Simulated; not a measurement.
Theory: DFT PBE, scalar-relativistic, plane waves, PAW. Settings: cutoff 420 eV, Γ-centred meshes spaced at most about 0.3 Å⁻¹, and about 0.25 Å⁻¹ or finer for metals (2π included), Gaussian smearing. No spin polarisation.

Temperature and zero-point effects are left out.

Question: Order these relaxed structures of B₃Pd by energy, lowest first, with the energy over the lowest of them.
1. Space group P6/mmm (No. 191), hexagonal, a = 3.514 Å, c = 3.320 Å. Around B lie 4 B at 1.76 Å and 4 Pd at 2.42 Å; around Pd lie 12 B at 2.42 Å.
2. Space group P6_3/mmc (No. 194), hexagonal, a = 3.893 Å, c = 5.941 Å. B on a site of symmetry -6m2 has 3 Pd at 2.25 Å and 6 B at 2.40 Å; around B on a site of symmetry 3m lie 1 B at 1.65 Å, 1 Pd at 2.14 Å, 3 B at 2.40 Å and 3 Pd at 2.40 Å; Pd is surrounded by 5 B at 2.14–2.25 Å and 6 B at 2.40 Å.
3. Space group Pmn2_1 (No. 31), orthorhombic, a = 2.918 Å, b = 4.877 Å, c = 4.901 Å. B on its first site has 1 B at 1.56 Å, 3 B at 1.83–1.92 Å, 1 Pd at 2.22 Å and 2 Pd at 2.47 Å; B on its second site has 1 B at 1.56 Å, 3 B at 1.80–1.87 Å, 2 Pd at 2.24 Å and 1 Pd at 2.49 Å; around B on its third site lie 6 B at 1.80–1.92 Å; Pd has 3 B at 2.22–2.24 Å and 4 B at 2.47–2.60 Å.

Answer: 3 (0 meV/atom), 1 (44 meV/atom), 2 (920 meV/atom). Forms: cell 3 Pmn2_1; cell 1 P6/mmm; cell 2 Na3As type, P6_3/mmc. Counting B atoms around Pd (those within 1.25 times the shortest such distance or 1.15 times the sum of covalent radii, 1.27 where that leaves under three; a plus sign parts nearer from farther groups): cell 3 has Pd 3+4; cell 1 has Pd 12; cell 2 has Pd 11. Cell 3 holds B–B nets (shortest 1.56 Å); cell 1 holds B–B nets (shortest 1.76 Å); cell 2 holds B–B pairs (shortest 1.65 Å). Origin: cell 1 and cell 2, invented; cell 3, invented, then shaken at random and relaxed again. The lowest form computed isn't among them: it has space group P-3m1 (No. 164), 8.5 Å³/atom and lies 70 meV/atom below the best shown. Even the lowest of the cells shown lies +0.24 eV/atom against the elements.

Cells relaxed within their symmetry can be saddle points. Some structure types and database cells were kept out of the candidates from the start, so a known form may be missing.
